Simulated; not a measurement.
**What a trial cell of YAl₃ relaxes into**

Method: DFT PBE, scalar-relativistic, plane waves, PAW. Cutoff 420 eV, Γ-centred k mesh, Gaussian smearing, no spin polarisation in the final step.

The start is a random cell of YAl₃ with space group P-6c2 (No. 188), drawn with lower limits on the distances.

```
Y Al
1.0
     6.70008    0.00000    0.00000
    -3.35004    5.80244    0.00000
     0.00000    0.00000    4.63329
Y Al
2 6
Direct
  0.66667 0.33333 0.25000
  0.66667 0.33333 0.75000
  0.49196 0.50000 0.25000
  0.00804 0.50804 0.25000
  0.50000 0.99196 0.25000
  0.00804 0.50000 0.75000
  0.50000 0.50804 0.75000
  0.49196 0.99196 0.75000
```

Cell and atoms relax at zero pressure; the relaxation can't lower the symmetry of the start. After a coarse first stage the cell is made exact in the group found at 0.06 Å.

The zero of energy is the elements' standard structures at the same level; no fitted shifts are applied.

Q: Which crystal results?

A: It ends in P6/mmm (No. 191). Conventional cell: a = 5.894 Å, c = 2.948 Å. Y has 6 Al at 2.95 Å and 2 Y at 2.95 Å; Al has 2 Y at 2.95 Å and 6 Al at 2.95 Å.

```xyz
4
Lattice="5.8944 0.0000 0.0000 -2.9472 5.1047 0.0000 0.0000 0.0000 2.9479" Properties=species:S:1:pos:R:3 pbc="T T T"
Y     0.0000    0.0000    1.4739
Al    2.9472    0.0000    1.4739
Al    1.4736    2.5523    1.4739
Al   -1.4736    2.5523    1.4739
```

Q: What are its volume, energy, density and gap?

A: The volume per atom is 22.17 Å³. The density is 3.18 g/cm³. The energy over the elements is 0.18 eV/atom and the gap on the 12×12×16 mesh is 0 eV (a metal).

The final run used a 12×12×16 mesh on its 4-atom cell and 0.10 eV smearing. For metals, differences of a few meV/atom aren't resolved. Symmetry constrained the relaxation, so the result can be a saddle point. The steps took about 2.7 core-minutes in all.